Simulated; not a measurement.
# delafossite-structured AgRhO2

Computed with an electronic-structure code (plane waves, PAW, 420 eV cutoff): PBE, scalar-relativistic, no spin polarisation, Γ-centred 12×12×12 mesh, 0.05 eV Gaussian smearing; PAW files: the program's generated set soft_2.

Space group R-3m:H (No. 166). a = 3.106 Å, b = 3.106 Å, c = 18.852 Å, α = 90.00°, β = 90.00°, γ = 120.00°
| atom | site | symmetry | x | y | z |
| --- | --- | --- | --- | --- | --- |
| Ag | 3a | -3m | 0.0000 | 0.0000 | 0.0000 |
| Rh | 3b | -3m | 0.6667 | 0.3333 | 0.8333 |
| O | 6c | 3m | 0.3333 | 0.6667 | 0.7799 |

The structure was built from a prototype; whether the compound forms in it isn't claimed.

The cell above was scaled in volume, and shape and atoms were relaxed at each volume within its symmetry. Energies are counted from the cell above.

```csv
V (Å³/atom),ΔE (meV/atom),P (GPa),gap on the mesh (eV)
12.40,19.3,9.0,0.52
12.60,10.0,6.3,0.51
12.86,2.4,3.0,0.49
13.13,0.0,0.0,0.46
13.39,2.2,-2.7,0.41
13.65,8.6,-5.1,0.36
14.04,?,?,?
14.44,48.1,-10.7,0.22
```

Task: Fill in the withheld row.

Result: ΔE (meV/atom): 24.9, P (GPa): -8.1, gap on the mesh (eV): 0.28.

Task: What do the points give for the equilibrium volume, the bulk modulus and its pressure derivative (third-order Birch–Murnaghan)?

Result: V0 = 13.12 Å³/atom, B0 = 141 GPa, B0′ = 4.7.

B0·V0 = 140.5 GPa × 13.12 Å³ = 11.51 eV/atom sets the scale: near the minimum ΔE ≈ ½ B0 V0 x², with x = V/V0 − 1, and a pressure of 1.4 GPa squeezes the volume by about 1 %. At the ends of the curve: x = −5.5 % predicts 17.4 meV/atom and the run gives 19.3; x = +10.0 % predicts 57.6 meV/atom and the run gives 48.1. The curve is steeper than the parabola on the compressed side and flatter on the expanded side: the bulk modulus rises with pressure.

Wall times with 4 atoms in the input, where recorded: PBE fixed-volume relaxation (7 runs), 30 to 40 s each; PBE single point, 51 s. They ran on 2 threads of Arm Neoverse V1. Launch command: `dft run input.yaml --threads 2 --pin off --max-ram 2662MiB --backend cpu --events-out ev --progress --plain --runs-dir out`. The times give a sense of scale, and aren't a controlled comparison. The hosts were shared, so the times are rough. The program was a development build.
